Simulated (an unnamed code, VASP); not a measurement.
Ge in VASP and in the unnamed code

File INCAR:

```
SYSTEM = Ge
PREC = Accurate ; ENCUT = 600
EDIFF = 1E-6 ; ISMEAR = 0
SIGMA = 0.1 ; LREAL = .FALSE.
LASPH = .TRUE. ; NELM = 100
ALGO = Fast ; ISIF = 3
LWAVE = .FALSE. ; LCHARG = .FALSE.
GGA = PS ; IBRION = 2
NSW = 90 ; EDIFFG = -0.04
```

KPOINTS

```
Automatic mesh
0
G
  6 6 6
  0 0 0
```

The input POSCAR:

```
Ge
1.0
    3.0614416627      0.0000000000      0.0000000000
   -1.5307208313      2.6512862521      0.0000000000
    0.0000000000      0.0000000000      2.8605345535
Ge
1
Direct
    0.0000000000      0.0000000000      0.0000000000
```

Input for the unnamed code:

```yaml
crystal:
  lattice:
    - [3.0614416627, 0.0, 0.0]
    - [-1.5307208313, 2.6512862521, 0.0]
    - [0.0, 0.0, 2.8605345535]
  atoms:
    - { symbol: Ge, position: [0.0, 0.0, 0.0] }
basis:
  ecutwfc: 420
kpoints:
  mp_grid: { grid: [6, 6, 6] }
hamiltonian:
  xc: pbesol
scf:
  occupations: { method: gaussian, width: 0.1 }
  lower_state_search: "off"
output:
  forces: true
  stress: true
  eigenvalues: true
relax:
  adjacent_minimum: "off"
  f_tol: 0.04
  max_steps: 70
  cell: { stress_tol: 0.4 }
```

Alike in both runs: task relaxation of cell and atoms; functional PBEsol; k mesh 6 × 6 × 6; occupations gaussian, width 0.1 eV; no spin polarisation.

|  | VASP | unnamed code |
| --- | --- | --- |
| version | VASP 6.6.1 | unnamed code |
| potentials or method | VASP PAW PBE potentials, release 64 (Ge_d) | scalar-relativistic, plane waves, PAW |
| plane-wave cutoff (eV) | 600 | 420 |
| valence electrons in the cell | 14 | 14 |

The unnamed code gave:

| Quantity | Value |
| --- | --- |
| gap on the k mesh at the Fermi level, each at its own relaxed structure (eV) | none |
| relaxed volume (Å³/atom) | 18.77 |
| relaxed cell length with the largest relative difference (Å) | 2.805 |
| energy change over the relaxation (meV/atom) | -212 |

Question: Estimate VASP's values.

Answer: gap on the k mesh at the Fermi level, each at its own relaxed structure (eV): none; relaxed volume (Å³/atom): 18.71; relaxed cell length with the largest relative difference (Å): 2.802; energy change over the relaxation (meV/atom): -211.

A gap of «none» marks a metal or a gap that the smearing closes.

Caveats: the k mesh is coarse (spacing up to 0.39 Å⁻¹), so the values aren't converged; the volume moved by over 15 %; the PAW data sets were made with another functional, which shifts forces and pressure a little (VASP).
